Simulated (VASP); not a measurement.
Write the native input for VASP 6.6.1 that does the following.

```
Task                   : relaxation of cell and atoms
Functional             : PBEsol
Potentials or basis    : VASP PAW PBE potentials, release 64 (Ge_d, Se)
Cutoff                 : 600 eV
k mesh                 : 10 × 10 × 10
Occupations            : gaussian, width 0.03 eV
Spin                   : no spin polarisation
Further INCAR settings : ALGO = Normal; EDIFF = 1e-06; IBRION = 2; EDIFFG = -0.01; NSW = 90; ISIF = 3
```

The structure of GeSe lies in POSCAR:

```
GeSe
1.0
    0.0000000000      2.8084536600      2.8084536600
    2.8084536600      0.0000000000      2.8084536600
    2.8084536600      2.8084536600      0.0000000000
Ge Se
1 1
Direct
    0.0000000000      0.0000000000      0.0000000000
    0.5000000000      0.5000000000      0.5000000000
```

The cell was built by a generator and needn't be a form met in nature.

The input as run:

INCAR

```
ALGO = Normal
EDIFF = 1E-6
EDIFFG = -0.01
ENCUT = 600
GGA = PS
IBRION = 2
ISIF = 3
ISMEAR = 0
LASPH = T
LCHARG = F
LREAL = F
LWAVE = F
NELM = 80
NSW = 90
PREC = Accurate
SIGMA = 0.03
```

KPOINTS

```
k-points
0
Gamma
  10 10 10
```

Potentials or basis: VASP PAW PBE potentials, release 64 (Ge_d, Se).

Run with:

```console
$ cat potpaw_PBE.64/Ge_d/POTCAR potpaw_PBE.64/Se/POTCAR > POTCAR
$ mpirun -np 1 vasp_std > vasp.out
```

Results of the run:

```
Relaxed volume                         : 21.50 Å³/atom
Relaxed cell                           : a = 3.932 Å, b = 3.932 Å, c = 3.932 Å, α = 60.00°, β = 60.00°, γ = 60.00°
Space group after relaxing (to 0.05 Å) : Fm-3m (No. 225)
Energy gained by relaxing              : 3.6 meV/atom
Ionic steps                            : 3
Pressure after relaxing                : 0.0 GPa
Band gap on the k mesh                 : 0.30 eV, direct
```

Caveat: the PAW data sets were made with another functional, which shifts forces and pressure a little.

It took 22 s on 1 thread of Intel(R) Xeon(R) 6975P-C (Granite Rapids), with other jobs on the host, peak memory 0.2 GiB.
